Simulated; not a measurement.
# YbPb: a line through an energy map

The task here is to estimate one member of a computed series from the others.

Computed with an electronic-structure code (DFT PBEsol, scalar-relativistic, plane waves, PAW, unless a step's input says otherwise).

10 further runs of the same task are left out: 1 that didn't finish, 9 set aside as unsound or not needed.

## The structure to begin with

Symmetry: P4/mmm, No. 123, tetragonal system. The conventional cell has a = 3.514 Å, b = 3.514 Å, c = 4.438 Å, α = 90.00°, β = 90.00°, γ = 90.00°. Yb (site symmetry 4/mmm) has 8 Pb at 3.33 Å and 4 Yb at 3.51 Å as nearest neighbours. Pb (site symmetry 4/mmm) has 8 Yb at 3.33 Å and 4 Pb at 3.51 Å as nearest neighbours.

As a file:

```
Yb Pb
1.0
     3.51431    0.00000    0.00000
     0.00000    3.51431    0.00000
     0.00000    0.00000    4.43800
Yb Pb
1 1
Direct
  0.00000 0.00000 0.00000
  0.50000 0.50000 0.50000
```

It is the result of an earlier relaxation at this level (volume 27.41 Å³/atom; gap on the mesh: none (metal)).

## The scan

The energy is mapped over a normal mode and a strain (zone-centre modes of the cell shown) (x along [1 0 0], y along [0 1 0], z along [0 0 1] of the conventional cell).

First coordinate, amplitude of mode 4 (77 cm⁻¹), largest displacement in the unstrained cell: 11 values from −0.208 Å. Second coordinate, strain +e along z and -e/2 along x and y: 7 values from −7.00 %.

Nothing else is relaxed (the pattern is fixed in fractional coordinates). Energies count from the relaxed high-symmetry cell. Points are written as (first, second).

The modes come from a phonon run on the reference cell, made beforehand.

Displacement patterns for an amplitude of 1 (Å):

```csv
atom,x1,y1,z1
Yb1,1.000,0.000,0.000
Pb2,-0.835,0.000,0.000
```

Set-up of the first run:

input.yaml reads:

```yaml
crystal:
  lattice:
    - [3.6373067541, 0.0, 0.0]
    - [0.0, 3.6373067541, 0.0]
    - [0.0, 0.0, 4.1273386736]
  atoms:
    - { symbol: Yb, position: [-0.0118373299, 0.0, 0.0] }
    - { symbol: Pb, position: [0.5098863128, 0.5, 0.5] }
basis:
  ecutwfc: 420
kpoints:
  mp_grid: { grid: [12, 12, 10] }
hamiltonian:
  xc: pbesol
scf:
  occupations: { method: gaussian, width: 0.15 }
output:
  forces: true
  stress: true
  eigenvalues: true
```

Command:

```console
$ dft run input.yaml --threads 2 --pin off --max-ram 5120MiB --backend cpu --events-out ev --progress --plain --runs-dir out
```

Steps of the session up to this table: Grid point (−0.042 Å, −7.00 %); Grid point (−0.042 Å, −2.33 %); Grid point (−0.042 Å, 0.00 %); Grid point (−0.042 Å, 2.33 %); The run at (−0.042 Å, 4.67 %); The run at (−0.042 Å, 7.00 %).

One of the session's tables, all rows but one given; the rest of the session is left out.

| strain +e along z and -e/2 along x and y (%) | energy (meV) | slope (meV per %) | pressure (GPa) | largest force on an atom (eV/Å) |
| --- | --- | --- | --- | --- |
| −7.00 | 31 | −5.6 | 0.51 | 0.196 |
| −4.67 | 19 | −4.5 | 0.29 | 0.182 |
| −2.33 | 10 | −3.0 | 0.13 | 0.168 |
| 0.00 | 6 | −0.2 | 0.04 | 0.157 |
| 2.33 | 11 | 4.5 | 0.00 | 0.146 |
| 4.67 | ? | ? | ? | ? |
| 7.00 | 60 | 16.6 | 0.10 | 0.125 |

**Question.** Estimate the row for strain +e along z and -e/2 along x and y (%) = 4.67.

Worked estimate for «energy (meV)». A straight line through the neighbours (2.33, 11) and (7.00, 60) gives 11 + (60 − 11) × (4.67 − 2.33) / (7.00 − 2.33) = 36; a parabola fitted to 3 rows on both sides gives 29.

**Answer.** energy (meV): 28; slope (meV per %): 10.7; pressure (GPa): 0.02; largest force on an atom (eV/Å): 0.136. In «energy (meV)» the line misses by +8 and the parabola by +1.

Energies count from the relaxed high-symmetry cell. Rows without a step come from runs not printed here or follow by symmetry. Slopes come from the forces (and the stress, where the cell changes), not from differences of energies.

In words: The lowest point of the line is at 0.00 %, 6 meV from the zero. A fit to energies and slopes at the lowest point and its two neighbours puts the minimum at 0.105 %, with a curvature of about 1.6 meV per %². The well is lopsided: two grid steps out, the energy rises by 13 meV towards smaller values and 22 meV towards larger ones. The highest point computed, at 7.00 %, lies 54 meV above the lowest. This is one cut through a surface in two coordinates; the map's lowest point lies off it. A rigid map gives upper bounds: relaxing the other coordinates can only lower a point. Spin-orbit coupling is left out for Pb, Yb.

Time and hardware: 8 timed runs behind this (inputs of 2 atoms) took 16 s to 12 min of wall time each (median 18 s), on 2 threads of Arm Neoverse V2. Of these: PBEsol single point (6 runs), 16 to 20 s each; PBEsol cell relaxation, 31 s. The times give a sense of scale, and aren't a controlled comparison. The hosts were shared, and the program was a development build.
